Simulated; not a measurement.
**Calculated ¹⁷O NMR of the central transition for WO3 at a changed volume**

Cell: a COD entry, relaxed with PBE at fixed cell and then changed (volume scaled by 1.02).

Space group P2_1/c (No. 14); a = 5.2958, b = 5.1620, c = 7.7007 Å, β = 92.05°.

| site | Wyckoff | site symmetry | x | y | z |
| --- | --- | --- | --- | --- | --- |
| W | 4e | 1 | 0.2550 | 0.2630 | 0.2863 |
| O5 | 4e | 1 | 0.9584 | 0.0443 | 0.2083 |
| O9 | 4e | 1 | 0.4494 | 0.9542 | 0.2084 |
| O13 | 4e | 1 | 0.2519 | 0.3343 | 0.0077 |

One atom of each set is listed.

Computed with an electronic-structure code: DFT, PBE, plane waves and PAW (field gradients read without the response of the frozen cores, which leaves them typically 4 to 6 % off), scalar-relativistic, 420 eV cutoff, Γ-centred 4×4×3 k-points, Fermi–Dirac smearing 0.02 eV.

¹⁷O has I = 5/2 and Q = -25.58 mb (Pyykkö 2018); at 35.2 T its Larmor frequency is ν₀ = 203.3 MHz. Only the quadrupole interaction is simulated: positions count from each site's isotropic chemical shift, and J coupling is left out, as are shift anisotropy and dipolar coupling, which fast spinning averages.

Problem. Give C_Q, η, the quadrupolar product P_Q = |C_Q|(1 + η²/3)^½, the second-order isotropic shift and the breadth of the pattern (fast magic-angle spinning) for each O site.

Solution. 

```tsv
site	first shell	C_Q (MHz)	η	P_Q (MHz)	δ_QIS (ppm)	breadth (kHz)
O5	2 W at 1.84–2.01 Å, angle 156°	-2.61	0.39	2.68	-1.04	0.489
O9	2 W at 1.85–2.00 Å, angle 150°	-2.90	0.12	2.90	-1.23	0.552
O13	2 W at 1.78–2.18 Å, angle 154°	-1.74	0.17	1.74	-0.442	0.202
```

δ_QIS = −(ν_Q²/30ν₀²)[I(I+1) − 3/4](1 + η²/3) × 10⁶ ppm with ν_Q = 3|C_Q|/[2I(2I−1)]; it falls as 1/B₀² in ppm, and the breadth as 1/B₀ in kHz.

At O5 V_zz points along the shorter of its two bonds, to W (within 9°). At O13 V_zz points along the longer of its two bonds, to W (within 7°).

Without spin–orbit coupling the gradients at and beside W can be off by some per cent, at some sites by more. The atoms aren't relaxed in the changed cell (largest force 0.4 eV/Å).

The run took 15 s of wall time (14 s of CPU time) and 0.63 GiB at its peak, on 1 thread of AMD EPYC 9R14 (Zen 4) (x86_64; 16 cores open to the job, memory cap 3.0 GiB, no GPU), a shared host with a load of 0.2 a core.
